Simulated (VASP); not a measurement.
Crystal: CoS2.

```
Co S
1.0
     0.00000    2.85215    2.85215
     2.85215    0.00000    2.85215
     2.85215    2.85215    0.00000
Co S
1 2
Direct
  0.00000 0.00000 0.00000
  0.25000 0.25000 0.25000
  0.75000 0.75000 0.75000
```

Measurements of this composition are mostly on another form, of space group No. 205.

Base run:

```yaml
Program: VASP 6.6.1
Functional: PBEsol
Potentials_or_basis: VASP PAW PBE potentials, release 64 (Co, S)
Cutoff: 520 eV
k_mesh: 6 × 6 × 6
Occupations: gaussian, width 0.05 eV
Spin: collinear spin, ferromagnetic start
Starting_moments: "[2.0, 0.0, 0.0] μB"
Hubbard_terms: Co d U = 4 eV
```

Its results: band gap on the k mesh none (metal or under the smearing width); pressure -1.5 GPa; net moment 1.69 μB per cell; site moments Co +2.11; S -0.15 μB.

Problem. The run is repeated on the same cell with these changes: hubbard terms from Co d U = 4 eV to Co d U = 6 eV; further incar settings from ALGO = Normal; EDIFF = 1e-06 to ALGO = Fast; EDIFF = 1e-06. What comes out?

Solution. Band gap on the k mesh none (metal or under the smearing width); pressure 2.3 GPa; net moment 1.69 μB per cell; site moments Co +2.33; S -0.22 μB.

Caveats: the PAW data sets were made with another functional, which shifts forces and pressure a little; a cell with one magnetic atom can't hold antiferromagnetic order, which such compounds often take.

Run times: of two timed runs behind this (PBEsol+U single point; inputs of 3 atoms), the shorter took 25 s of wall time and the longer 35 s, on one MPI rank of Intel Xeon Platinum 8375C (Ice Lake). Launch command: `mpirun -np 1 vasp_std > vasp.out`. The hosts were shared, so the times are rough.
